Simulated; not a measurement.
Cu Kα1 powder pattern (kinematic, no thermal factors).
```tsv
2θ (°)	relative intensity	assignment
22.57	4	1 0 0
32.13	100	1 1 0
39.62	21	1 1 1
46.08	41	2 0 0
51.90	3	2 1 0
57.28	38	2 1 1
67.21	23	2 2 0
71.90	2	3 0 0
76.46	16	3 1 0
80.94	6	3 1 1
85.36	8	2 2 2
89.75	1	3 2 0
```

The pattern is computed from a structure relaxed with DFT PBE, scalar-relativistic, plane waves, PAW. No spin polarisation. Its elements are O, Sr, Ti.

Q: Give the structure.

A: SrTiO$_{3}$.
Space group Pm-3m (No. 221). a = 3.936 Å, b = 3.936 Å, c = 3.936 Å, α = 90.00°, β = 90.00°, γ = 90.00°
| atom | site | symmetry | x | y | z |
| --- | --- | --- | --- | --- | --- |
| Sr | 1b | m-3m | 0.5000 | 0.5000 | 0.5000 |
| Ti | 1a | m-3m | 0.0000 | 0.0000 | 0.0000 |
| O | 3d | 4/mm.m | 0.0000 | 0.0000 | 0.5000 |

A pattern alone doesn't exclude other cells with like lines; this is the one computed.

The cell was reached from a generator's guess, though it ends in a space group that the Crystallography Open Database lists for this formula.

Wall time of the runs with 5 atoms in the input, where recorded: PBE cell relaxation, 12 s; PBE single point, 49 s. They ran on one thread of Arm Neoverse V1. Each time covers all that its run computed. The hosts were shared, and the program was a development build.
